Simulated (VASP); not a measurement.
# YSb in VASP: one cell, several levels of theory

What does VASP give for YSb built on the zincblende prototype, under +4.6 % shear in the xy plane, the cell held fixed? Runs: PBE, r2SCAN. The results are then set beside those of the unnamed code for the same cell. This is a trial cell built on a prototype, not taken from a measured structure, and it needn't be the compound's ground state.

Program: VASP 6.6.1. PAW datasets, plane waves. Spin-unpolarised throughout. Whether this structure exists isn't addressed.

### 1 The cell

The cell comes from an earlier relaxation with r2SCAN in another program, then strained, with the atoms relaxed again.

Space group Imm2 (No. 44), orthorhombic; conventional cell a = 4.793 Å, b = 5.017 Å, c = 6.937 Å, 41.70 Å³ an atom. Around Y lie 4 Sb at 3.00–3.01 Å; around Sb lie 4 Y at 3.00–3.01 Å.

As a file:

```
CELL_PARAMETERS angstrom
0.07908 3.46826 3.46826
3.46826 0.07908 3.46826
3.54734 3.54734 0.00000
ATOMIC_POSITIONS crystal
Y 0.00504 0.00504 0.99496
Sb 0.24496 0.24496 0.25504
```

### 2 PBE at this geometry

The input, INCAR:

```
ENCUT = 520.000000
SIGMA = 0.020000
EDIFF = 1.00e-07
GGA = PE
PREC = Accurate
IBRION = -1
ISIF = 2
ISMEAR = -1
NBANDS = 15
NELM = 120
NSW = 0
LASPH = .TRUE.
LCHARG = .FALSE.
LWAVE = .FALSE.
LREAL = .FALSE.
```

The input, KPOINTS:

```
KPOINTS created by Atomic Simulation Environment
0
Gamma
6 6 6
0 0 0
```

The input, KPOINTS_OPT:

```
special points
6
Reciprocal
0.0000000000 0.0000000000 0.0000000000 1
-0.5000000000 -0.5000000000 0.0000000000 1
-0.3750000000 -0.3750000000 0.2500000000 1
-0.3750000000 0.0000000000 0.3750000000 1
0.0000000000 0.0000000000 0.5000000000 1
-0.5000000000 -0.2500000000 0.2500000000 1
```

The input, POSCAR:

```
Y  Sb
 1.0000000000000000
     0.0790763205000000    3.4682596704000002    3.4682596704000002
     3.4682596704000002    0.0790763205000000    3.4682596704000002
     3.5473359909000002    3.5473359909000002    0.0000000000000000
 Y   Sb
   1   1
Cartesian
 -0.0000000000000000 -0.0000000000000000  0.0349567355184107
  1.7736679954500001  1.7736679954500001  1.6991730996815892
```

Potentials: the recommended PBE PAW datasets, 16 valence electrons in the neutral cell.

On the command line:

```sh
$ mpirun -np 1 vasp_std
```

Standard output, without the iteration lines:

```text
POSCAR found type information on POSCAR Y Sb
 POSCAR found :  2 types and       2 ions
 LDA part: xc-table for (Slater+PW92), standard interpolation
 POSCAR, INCAR and KPOINTS ok, starting setup
 FFT: planning ... GRIDC
 FFT: planning ... GRID_SOFT
 FFT: planning ... GRID
 WAVECAR not read
 entering main loop
 Start KPOINTS_OPT (optional k-point list driver)
k-point batch [1-6\6]
```

OSZICAR:

```text
N       E                     dE             d eps       ncg     rms          rms(c)
DAV:   1     0.529502565456E+02    0.52950E+02   -0.67755E+03  1380   0.914E+02
DAV:   2    -0.912058284184E+01   -0.62071E+02   -0.57951E+02  1779   0.183E+02
DAV:   3    -0.128008946264E+02   -0.36803E+01   -0.36280E+01  2209   0.336E+01
DAV:   4    -0.129623605184E+02   -0.16147E+00   -0.16132E+00  1742   0.708E+00
DAV:   5    -0.129661023291E+02   -0.37418E-02   -0.37416E-02  2143   0.947E-01    0.217E+01
DAV:   6    -0.118865561107E+02    0.10795E+01   -0.15542E+00  1604   0.606E+00    0.164E+01
DAV:   7    -0.118513192954E+02    0.35237E-01   -0.93034E-01  1880   0.472E+00    0.476E+00
DAV:   8    -0.118330961305E+02    0.18223E-01   -0.29006E-01  1576   0.296E+00    0.731E-01
DAV:   9    -0.118265598201E+02    0.65363E-02   -0.18196E-02  1527   0.865E-01    0.254E-01
DAV:  10    -0.118264149356E+02    0.14488E-03   -0.42078E-03  1837   0.350E-01    0.245E-01
DAV:  11    -0.118265213638E+02   -0.10643E-03   -0.48572E-04  1549   0.173E-01    0.118E-01
DAV:  12    -0.118265124340E+02    0.89298E-05   -0.27289E-05  2084   0.334E-02    0.319E-02
DAV:  13    -0.118265174402E+02   -0.50062E-05   -0.55315E-05  1915   0.417E-02    0.147E-02
DAV:  14    -0.118265167324E+02    0.70778E-06   -0.52238E-06  1814   0.143E-02    0.128E-02
DAV:  15    -0.118265158041E+02    0.92834E-06   -0.25434E-06  1843   0.916E-03    0.404E-03
DAV:  16    -0.118265157774E+02    0.26646E-07   -0.25381E-07  1690   0.307E-03
   1 F= -.11826516E+02 E0= -.11826516E+02  d E =-.483739E-13
       N       E                     dE             ncg
DAV:   1     0.790986210713E+03   -0.31694E+04      180
DAV:   2     0.433462648217E+03   -0.35752E+03      236
DAV:   3     0.411111606846E+03   -0.22351E+02      293
DAV:   4     0.410557134841E+03   -0.55447E+00      251
DAV:   5     0.410544007275E+03   -0.13128E-01      269
DAV:   6     0.410543914836E+03   -0.92439E-04      251
DAV:   7     0.410543913261E+03   -0.15751E-05      255
DAV:   8     0.410543913246E+03   -0.15237E-07      203
```

The lines after F= are the extra pass for the points of KPOINTS_OPT, at fixed density; their E is not a total energy.

From OUTCAR:

```text
k-points           NKPTS =     46   k-points in BZ     NKDIM =     46   number of bands    NBANDS=     15

   NELECT =      16.0000    total number of electrons

   dimension x,y,z NGX =    36 NGY =   36 NGZ =   40
   dimension x,y,z NGXF=    72 NGYF=   72 NGZF=   80

  energy-cutoff  :      520.00
  volume of cell :       83.39
      direct lattice vectors                 reciprocal lattice vectors
     0.079076321  3.468259670  3.468259670    -0.147528165  0.147528165  0.144164523
     3.468259670  0.079076321  3.468259670     0.147528165 -0.147528165  0.144164523
     3.547335991  3.547335991  0.000000000     0.140950843  0.140950843 -0.144164523

 k-points in reciprocal lattice and weights: KPOINTS created by Atomic Simulation Env
   0.00000000  0.00000000  0.00000000       0.005
   0.16666667 -0.00000000  0.00000000       0.019
   0.33333333  0.00000000  0.00000000       0.019
   0.50000000 -0.00000000  0.00000000       0.009
   0.16666667  0.16666667  0.00000000       0.009
   0.33333333  0.16666667  0.00000000       0.019
   0.50000000  0.16666667  0.00000000       0.019
  -0.33333333  0.16666667  0.00000000       0.019
[... 38 more k-points ...]

 E-fermi :   2.3314

 k-point     1 :       0.0000    0.0000    0.0000
  band No.  band energies     occupation
      1     -40.7097      2.00000
      2     -20.6707      2.00000
      3     -20.6690      2.00000
      4     -20.6668      2.00000
      5      -6.2150      2.00000
      6       1.0667      2.00000
      7       1.1664      2.00000
      8       1.2845      2.00000
      9       4.4257      0.00000
     10       4.4432      0.00000
     11       4.4989      0.00000
     12       7.7136      0.00000
     13       7.8280      0.00000
     14       7.9735      0.00000
     15       8.4566      0.00000

 k-point     2 :       0.1667   -0.0000    0.0000
  band No.  band energies     occupation
      1     -40.7094      2.00000
      2     -20.6788      2.00000
      3     -20.6707      2.00000
      4     -20.6680      2.00000
      5      -6.0836      2.00000
      6       0.8019      2.00000
      7       1.1431      2.00000
      8       1.2631      2.00000
      9       4.3273      0.00000
     10       4.3522      0.00000
     11       5.2741      0.00000
     12       6.8012      0.00000
     13       7.5788      0.00000
     14       7.7147      0.00000
     15       8.4468      0.00000

 k-point     3 :       0.3333    0.0000    0.0000
  band No.  band energies     occupation
      1     -40.7088      2.00000
      2     -20.6956      2.00000
      3     -20.6735      2.00000
      4     -20.6704      2.00000
      5      -5.8037      2.00000
      6       0.2460      2.00000
      7       1.2745      2.00000
      8       1.3383      2.00000
      9       4.3540      0.00000
     10       4.4696      0.00000
     11       5.1465      0.00000
     12       6.2511      0.00000
     13       6.5874      0.00000
     14       6.8600      0.00000
     15       8.8075      0.00000

 k-point     4 :       0.5000   -0.0000    0.0000
  band No.  band energies     occupation
      1     -40.7085      2.00000
      2     -20.7040      2.00000
      3     -20.6748      2.00000
      4     -20.6716      2.00000
      5      -5.6541      2.00000
      6       0.0516      2.00000
      7       1.3246      2.00000
      8       1.3588      2.00000
      9       4.4765      0.00000
     10       4.5977      0.00000
     11       4.8103      0.00000
     12       5.9178      0.00000
     13       6.1263      0.00000
     14       6.2956      0.00000
     15      10.0127      0.00000

 k-point     5 :       0.1667    0.1667    0.0000
  band No.  band energies     occupation
      1     -40.7094      2.00000
      2     -20.6773      2.00000
      3     -20.6733      2.00000
      4     -20.6697      2.00000
      5      -6.0449      2.00000
      6       0.6498      2.00000
      7       1.1600      2.00000
      8       1.3803      2.00000
      9       4.0016      0.00000
     10       4.5739      0.00000
     11       5.5357      0.00000
     12       6.9665      0.00000
     13       7.0661      0.00000
     14       7.2801      0.00000
     15       8.2112      0.00000

 k-point     6 :       0.3333    0.1667    0.0000
  band No.  band energies     occupation
      1     -40.7088      2.00000
      2     -20.6899      2.00000
      3     -20.6760      2.00000
      4     -20.6724      2.00000
      5      -5.8157      2.00000
      6       0.2998      2.00000
      7       1.2848      2.00000
      8       1.3488      2.00000
      9       3.8774      0.00000
     10       4.6606      0.00000
     11       5.3257      0.00000
     12       6.2461      0.00000
     13       6.4572      0.00000
     14       7.3294      0.00000
     15       8.6841      0.00000

 k-point     7 :       0.5000    0.1667    0.0000
  band No.  band energies     occupation
      1     -40.7084      2.00000
      2     -20.7007      2.00000
      3     -20.6792      2.00000
      4     -20.6733      2.00000
      5      -5.6147      2.00000
      6       0.1936      2.00000
      7       1.1288      2.00000
      8       1.3790      2.00000
      9       4.0778      0.00000
     10       4.5528      0.00000
     11       4.6432      0.00000
     12       5.8396      0.00000
     13       6.2903      0.00000
     14       7.0833      0.00000
     15       9.5811      0.00000

 k-point     8 :      -0.3333    0.1667    0.0000
  band No.  band energies     occupation
      1     -40.7085      2.00000
      2     -20.6999      2.00000
      3     -20.6790      2.00000
      4     -20.6716      2.00000
      5      -5.6580      2.00000
      6       0.2397      2.00000
      7       1.0731      2.00000
      8       1.3771      2.00000
      9       4.1775      0.00000
     10       4.4660      0.00000
     11       4.8482      0.00000
     12       6.0000      0.00000
     13       6.5329      0.00000
     14       6.9897      0.00000
     15       8.9216      0.00000

 k-point     9 :      -0.1667    0.1667    0.0000
  band No.  band energies     occupation
      1     -40.7090      2.00000
      2     -20.6892      2.00000
      3     -20.6744      2.00000
      4     -20.6689      2.00000
      5      -5.8975      2.00000
      6       0.4618      2.00000
      7       1.2022      2.00000
      8       1.2641      2.00000
      9       4.0462      0.00000
     10       4.5573      0.00000
     11       5.7841      0.00000
     12       6.2829      0.00000
     13       6.6968      0.00000
     14       7.4439      0.00000
     15       8.3574      0.00000

 k-point    10 :       0.3333    0.3333    0.0000
  band No.  band energies     occupation
      1     -40.7086      2.00000
      2     -20.6938      2.00000
      3     -20.6785      2.00000
      4     -20.6756      2.00000
      5      -5.6805      2.00000
      6       0.0390      2.00000
      7       1.4035      2.00000
      8       1.6397      2.00000
      9       3.3434      0.00000
     10       4.8670      0.00000
     11       5.2529      0.00000
     12       5.7153      0.00000
     13       5.8286      0.00000
     14       7.4712      0.00000
     15       8.8670      0.00000

 k-point    11 :       0.5000    0.3333    0.0000
  band No.  band energies     occupation
      1     -40.7083      2.00000
      2     -20.6990      2.00000
      3     -20.6831      2.00000
      4     -20.6768      2.00000
      5      -5.5302      2.00000
      6       0.0429      2.00000
      7       1.3964      2.00000
      8       1.5005      2.00000
      9       3.3407      0.00000
     10       4.4659      0.00000
     11       4.7976      0.00000
     12       5.5175      0.00000
     13       5.7832      0.00000
     14       8.2405      0.00000
     15       9.3548      0.00000

 k-point    12 :      -0.3333    0.3333    0.0000
  band No.  band energies     occupation
      1     -40.7082      2.00000
      2     -20.6990      2.00000
      3     -20.6864      2.00000
      4     -20.6748      2.00000
      5      -5.5200      2.00000
      6       0.4441      2.00000
      7       0.7361      2.00000
      8       1.4834      2.00000
      9       3.5736      0.00000
     10       4.3632      0.00000
     11       4.7945      0.00000
     12       5.7705      0.00000
     13       6.0337      0.00000
     14       8.1975      0.00000
     15       9.0069      0.00000

[... the tables of k-points 13 to 46 left out ...]

  Total        0.1344504      0.1344504      0.1004667     -0.1454269      0.0000000      0.0000000
  in kB        2.5830543      2.5830543      1.9301627     -2.7939361      0.0000000      0.0000000
  external PRESSURE =       2.3654238 kB  Pullay stress =       0.0000000 kB

 POSITION                                       TOTAL-FORCE (eV/Angst)
 -----------------------------------------------------------------------------------
      3.54734      3.54734      0.03496        -0.000000     -0.000000      0.010438
      1.77367      1.77367      1.69917         0.000000      0.000000     -0.010438
 -----------------------------------------------------------------------------------
    total drift:                               -0.000002     -0.000002     -0.000601

  FREE ENERGIE OF THE ION-ELECTRON SYSTEM (eV)
  ---------------------------------------------------
  free  energy   TOTEN  =       -11.8265157774 eV

  energy  without entropy=      -11.8265157774  energy(sigma->0) =      -11.82651578
```

Hardware: 1 MPI rank of Intel Xeon Platinum 8488C, shared host.

The levels at the points of KPOINTS_OPT are read from vasprun.xml.

Levels at the named points, in eV from the top of band v (v: the last filled band by count, c: the next):

```
point    v−1      v     c   c+1
    Γ  -0.66  -0.54  2.60  2.62
    X  -0.25   0.00  1.30  2.50
    U  -0.87  -0.10  1.46  2.70
    K  -0.82  -0.21  1.49  2.67
    L  -0.40  -0.34  2.57  2.79
    W  -1.21  -0.21  1.39  2.54
```

PBE gives a direct gap of 1.30 eV at X. Pressure: 0.24 GPa, and the largest force is 0.010 eV/Å, on atom 1 (Y).

(Part 1 of 2 ends here.)

Wall-clock times with 2 atoms in the input: PBE single point, 80 s; r2SCAN single point, 3.6 min. They ran on one MPI rank of Intel Xeon Platinum 8488C. The times give a sense of scale, and aren't a controlled comparison. The machines were shared, so the times are rough.
